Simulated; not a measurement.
The calculation used an electronic-structure code, DFT PBE, scalar-relativistic, plane waves, PAW. Settings: cutoff 420 eV, Γ-centred meshes spaced at most about 0.3 Å⁻¹, and about 0.25 Å⁻¹ or finer for metals (2π included), Gaussian smearing. No spin polarisation.

Temperature and zero-point effects are left out.

Compare these two cells of Si5P2, each relaxed at this level.

A.

```
CELL_PARAMETERS angstrom
3.68645 0.00000 0.00000
-1.84323 3.19256 0.00000
0.00000 0.00000 26.48052
ATOMIC_POSITIONS crystal
Si 0.66667 0.33333 0.89479
Si 0.33333 0.66667 0.10521
Si 0.33333 0.66667 0.01639
Si 0.66667 0.33333 0.98361
Si 0.66667 0.33333 0.33379
Si 0.00000 0.00000 0.45542
Si 0.66667 0.33333 0.42262
Si 0.33333 0.66667 0.66621
Si 0.00000 0.00000 0.54458
Si 0.33333 0.66667 0.57738
P 0.00000 0.00000 0.85859
P 0.00000 0.00000 0.14141
P 0.33333 0.66667 0.29754
P 0.66667 0.33333 0.70246
```

B.

```
CELL_PARAMETERS angstrom
3.77940 0.00000 0.00000
-1.88970 3.27306 0.00000
0.00000 0.00000 10.84760
ATOMIC_POSITIONS crystal
Si 0.33333 0.66667 0.31551
Si 0.66667 0.33333 0.68449
Si 0.00000 0.00000 0.39128
Si 0.00000 0.00000 0.60872
Si 0.00000 0.00000 0.00000
P 0.33333 0.66667 0.10597
P 0.66667 0.33333 0.89403
```

Problem. Which is lower in energy, and by how much?

Solution. A is lower, by 52 meV/atom. A has space group P-3m1 (No. 164), 22.3 Å³/atom and a gap of 0.65 eV on its mesh; B has space group P-3m1 (No. 164), 19.2 Å³/atom and no gap. Counting Si atoms around P (those within 1.25 times the shortest such distance or 1.15 times the sum of covalent radii), A has P 3 and B has P 4. A and B both hold Si–Si nets. Both come from invented guesses.

Weakly bound directions are ill-defined at this level, which has no dispersion term (P-3m1 at 22.3 Å³/atom), and this can change margins and order among such cells. Kohn–Sham gaps at this level usually fall short of measured ones. Cells relaxed within their symmetry can be saddle points.

The preference for A by 52 meV/atom fits simple valence rules. Its coordinates describe silicon slabs of unequal thickness, capped on both faces by phosphorus. Every Si is tetrahedral, and each P forms three bonds and keeps a lone pair pointing into the space between slabs. All valences are thus satisfied, which accounts for the gap.

In B the lone-pair space is gone: extra Si atoms sit in octahedral sites between P layers and link the slabs through long, weaker Si–P contacts. The electron count still balances formally, but an octahedral Si has too few valence s and p orbitals for a full set of two-centre bonds. Phosphorus is also too weakly electronegative to stabilise it as an ionic centre, as oxygen or fluorine can. This probably leaves P-based states high enough to overlap Si-derived antibonding states, closing the gap.

B's denser packing suggests that pressure would favour it. The comparison ranks only these two cells and doesn't show that either resists separation into silicon and a phosphorus-richer silicon phosphide.
